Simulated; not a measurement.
# HfPt (CsCl type): a single-point run

Wanted: a converged single-point run for HfPt (CsCl type), and a check of what comes out. The structure is shown as the input types it.

Method: DFT r2SCAN, scalar-relativistic, plane waves, PAW.

1 further run of the same task is left out (it didn't finish). Runs told in other sessions of the task aren't counted.

### Step 1. Starting point

Symmetry: Pm-3m, No. 221, cubic system. Conventional cell: a = 3.313 Å, b = 3.313 Å, c = 3.313 Å, α = 90.00°, β = 90.00°, γ = 90.00°. Hf (site symmetry m-3m) has 8 Pt at 2.87 Å in its first shell of neighbours. Pt (site symmetry m-3m) has 8 Hf at 2.87 Å in its first shell of neighbours.

Coordinates:

```cif
data_structure
_symmetry_space_group_name_H-M 'P 1'
_symmetry_Int_Tables_number 1
_cell_length_a 3.3130
_cell_length_b 3.3130
_cell_length_c 3.3130
_cell_angle_alpha 90.000
_cell_angle_beta 90.000
_cell_angle_gamma 90.000
_cell_volume 36.36
loop_
_atom_site_label
_atom_site_type_symbol
_atom_site_fract_x
_atom_site_fract_y
_atom_site_fract_z
_atom_site_occupancy
Hf1 Hf 0.00000 0.00000 0.00000 1
Pt1 Pt 0.50000 0.50000 0.50000 1
```

### Step 2. Input and run

Contents of input.yaml:

```yaml
crystal:
  lattice:
    - [3.3130222901, 0.0, 0.0]
    - [0.0, 3.3130222901, 0.0]
    - [0.0, 0.0, 3.3130222901]
  atoms:
    - { symbol: Hf, position: [0.0, 0.0, 0.0] }
    - { symbol: Pt, position: [0.5, 0.5, 0.5] }
basis:
  ecutwfc: 500
  ecutrho_ratio: 4
kpoints:
  mp_grid: { grid: [10, 10, 10] }
hamiltonian:
  xc: r2scan
scf:
  occupations: { method: fixed }
  max_iter: 100
output:
  forces: true
  stress: true
```

Command:

```sh
dft run input.yaml --threads 2 --pin off --max-ram 2662MiB --backend cpu --events-out ev --progress --plain --runs-dir out
```

**Question.** How will this run end, and is anything wrong with its input?

The run converged and reported no error, with warnings (band overlap at count, metallic iterate, unresolved pair at count). Its log warns: «a fill by count may have filled part of one level: at k-index 20 the highest filled band, 22.274153 eV, and the lowest empty band, 22.274153 eV, stand 0.000e0 eV apart ...»

In the input, scf.occupations.method is fixed; scf.occupations.width is missing. The risk: fixed occupations where they can't hold. It still converged here, which does not make the setting sound.

The test: set scf.occupations.method to gaussian and scf.occupations.width to 0.05.

Time and hardware: of two timed runs behind this (inputs of 2 atoms), the shorter took 5 s of wall time and the longer 5.2 s, on 2 threads of Arm Neoverse V1. For example: r2SCAN single point, 5.2 s. The hosts were shared, so the times are rough. The program was a development build.
